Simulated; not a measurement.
Input

```yaml
crystal:
  lattice:
    - [5.5461525086, 0.0, 0.0]
    - [-2.7730762543, 4.8031089657, 0.0]
    - [0.0, 0.0, 3.2082518583]
  atoms:
    - { symbol: Cd, position: [0.0, 0.0, 0.0] }
    - { symbol: Cd, position: [0.3333333333, 0.6666666667, 0.5] }
    - { symbol: Cd, position: [0.6666666667, 0.3333333333, 0.5] }
hamiltonian:
  xc: blyp
  pseudopotentials:
    kind: paw
    paw:
      Cd: "pseudopotentials/Cd.paw"
basis:
  ecutwfc: 420
  fft_grid_basis: typed
kpoints:
  mp_grid: { grid: [9, 9, 13], shift: [0, 0, 0] }
magnetization:
  spin_polarized: false
scf:
  occupations: { method: fermi_dirac, width: 0.1 }
output:
  write_density: true
  write_potential: true
  elf: true
  volumetric_format: npy
```

and its output:

```
Engine: dft, x86_64-unknown-linux-gnu
Pseudopotentials: kind: paw
Pseudopotential: Cd, paw, valence charge 20, recommended cutoff 420 eV (normal) 
Functional definition: BLYP
  parameter beta = 0.0042
  parameter a = 0.04918
  parameter b = 0.132
  parameter c = 0.2533
  parameter d = 0.349
  exchange = b88_x(beta = beta)
  correlation = lyp_c(a = a, b = b, c = c, d = d)
Crystal: 3 atoms, lattice volume = 85.464 Å³
Basis set: ecut = 420 eV, 1691 PW (Γ), exchange–correlation on 80×80×48 points (8 copies of the dense FFT grid, shifted against one another)
Bands: 36, of which v1, the nominal top of the filled ones, is band 30 counted from 1 (29 counted from 0)
Symmetry: 24 space group operations
Space group: P6/mmm (ITA 191), of the structure as read, at distance tolerance 4.4e-5 Å
k-points: 84 of 1053
Non-local potential: Cd, projectors of the file, l = 0: 3, l = 1: 2, l = 2: 2, l = 3: 1
PAW form: soft (Blöchl's): semilocal exchange-correlation on the pseudo side does not see the compensation charge
PAW frozen core: Cd, regenerated for the run's functional, and the local potential with it (the file was generated under x = pbe(κ = 0.804, μ = 0.2195149727645171), c = pbe(β = 0.06672455060314922))
PAW one-centre angular grid: Cd, 590 points (default); XC on 64 Gauss nodes
Initial density: superposition of atomic densities (neutral atoms: chi_scale 0, normalization atom), corrected by the library's trained network
Initial wavefunctions: pseudopotential atomic-orbital guess
Functional: x = b88, c = lyp
SCF iter   1: F=—  HF=-24810.112316 eV  |F-HF|=—  |Δ(HF+E_count)|=         —  Δρ=5.77e-3  dr2=2.04e-2  ethr=1.77e-3  ⟨swp⟩=6.1  Hψ=11201  notcnv=0  defer=2
SCF iter   2: F=—  HF=-24810.114915 eV  |F-HF|=—  |Δ(HF+E_count)|=   2.60e-3  Δρ=3.59e-3  dr2=1.03e-2  ethr=3.40e-5  ⟨swp⟩=1.2  Hψ=3716  notcnv=0  defer=5
SCF iter   3: F=—  HF=-24810.117436 eV  |F-HF|=—  |Δ(HF+E_count)|=   2.52e-3  Δρ=1.03e-3  dr2=8.62e-4  ethr=1.72e-5  ⟨swp⟩=2.0  Hψ=3244  notcnv=0  defer=5
SCF iter   4: F=—  HF=-24810.117806 eV  |F-HF|=—  |Δ(HF+E_count)|=   3.71e-4  Δρ=2.77e-4  dr2=2.99e-5  ethr=1.44e-6  ⟨swp⟩=2.2  Hψ=4359  notcnv=0  defer=5
SCF iter   5: F=—  HF=-24810.117890 eV  |F-HF|=—  |Δ(HF+E_count)|=   8.36e-5  Δρ=6.41e-5  dr2=3.04e-6  ethr=4.98e-8  ⟨swp⟩=2.0  Hψ=4561  notcnv=0  defer=5
SCF iter   6: F=—  HF=-24810.117894 eV  |F-HF|=—  |Δ(HF+E_count)|=   4.16e-6  Δρ=2.66e-5  dr2=6.60e-7  ethr=5.07e-9  ⟨swp⟩=2.0  Hψ=4795  notcnv=0  defer=5
SCF iter   7: F=-24810.117895 eV  HF=-24810.117895 eV  |F-HF|=2.42e-9  |Δ(HF+E_count)|=   4.93e-7  Δρ=9.41e-6  dr2=9.40e-8  ethr=1.67e-10  ⟨swp⟩=2.7  Hψ=9235  notcnv=0
SCF 1 converged in 7 iterations: F = -24810.117895 eV  dr2 = 9.40e-8
SCF converged after 7 iterations
Free energy (F): -24810.117895 eV
Harris-Foulkes:  -24810.117895 eV  (|F-HF|=2.42e-9)
Internal energy: -24810.079617 eV  (E = F + TS)
E sigma→0 (E₀):  -24810.098756 eV
Entropy (-TS):   -0.038277 eV (-12.759 meV/atom)
Fermi energy:    10.434527 eV
--- Per-component energies (eV) ---
  E_band       = -1404.304930
  E_kinetic    = 1515.692625
  E_local      = -10118.506466  (includes V_loc(G=0)·N_el)
  E_nonlocal   = 87.124836
  E_hartree    = 4686.408086
  E_xc         = -523.936219
  E_vxc        = -654.646701  (∫ρ·V_xc dr)
  E_paw        = -12299.957335  (= ΣΔE_a)
  E_vpaw       = -1606.788821  (= ΣTr[D̂ρ^β])
  E_aug_tail   = 0.000040  (compensation charges beyond the density's cutoff)
  E_ewald      = -8157.146682
  E_core_change = 0.241497  (= ΣΔE_core)
  E_smearing   = -0.038277  (= −TS)
  E_closure    = 0.000000  (closes the sum)
  Σ components = -24810.117895   (vs F -24810.117895, Δ=0.00e0)
--- Band table (eV; the first three rows and the last of 84) ---
  k-point 0: bands = ["-92.1523", "-92.1514", "-92.0814", "-53.1951", "-53.1951", "-53.1858", "-53.1858", "-53.1819", "-53.1805", "-53.1225", "-53.1225", "-53.1097", "1.4231", "1.6892", "1.7068", "1.8477", "1.8477", "1.9797", "1.9797", "2.0008", "2.0008", "2.0712", "2.0712", "2.1147", "2.1147", "2.3295", "2.3295", "3.4707", "9.7769", "9.9315", "11.4766", "11.4766", "11.5268", "11.5268", "18.1456", "21.9530"]
  k-point 1: bands = ["-92.1523", "-92.1513", "-92.0814", "-53.1951", "-53.1951", "-53.1858", "-53.1858", "-53.1826", "-53.1812", "-53.1224", "-53.1224", "-53.1104", "1.4588", "1.7329", "1.7443", "1.8501", "1.8501", "1.9538", "1.9538", "1.9605", "1.9605", "2.1010", "2.1010", "2.1133", "2.1133", "2.3182", "2.3182", "3.5633", "9.8419", "10.0037", "11.5714", "11.5714", "11.6342", "11.6342", "17.1294", "22.5457"]
  k-point 2: bands = ["-92.1522", "-92.1512", "-92.0813", "-53.1949", "-53.1949", "-53.1856", "-53.1856", "-53.1847", "-53.1833", "-53.1223", "-53.1223", "-53.1125", "1.5566", "1.8457", "1.8500", "1.8500", "1.8550", "1.8764", "1.8764", "1.9100", "1.9100", "2.1020", "2.1020", "2.1380", "2.1380", "2.2929", "2.2929", "3.8481", "10.0388", "10.2257", "11.8475", "11.8475", "11.9504", "11.9504", "15.3447", "21.2306"]
  k-point 83: bands = ["-92.1513", "-92.1513", "-92.0809", "-53.1949", "-53.1941", "-53.1941", "-53.1895", "-53.1895", "-53.1841", "-53.1226", "-53.1216", "-53.1216", "1.5837", "1.6749", "1.7884", "1.7884", "1.8113", "1.8113", "1.8807", "1.8807", "2.0079", "2.0947", "2.0947", "2.3119", "2.4001", "2.4123", "2.4123", "9.3165", "9.3165", "9.4177", "10.6755", "10.9378", "10.9378", "15.8384", "16.5479", "16.5479"]
```

Command:

```sh
dft run input.yaml --threads 2 --pin off --max-ram 5120MiB --backend cpu --events-out ev --progress --plain --runs-dir out
```

On 2 threads of Intel(R) Xeon(R) Platinum 8259CL CPU @ 2.50GHz (Skylake/Cascade Lake) (shared host) this took about 8.9 s of wall time and 16 s of CPU time.
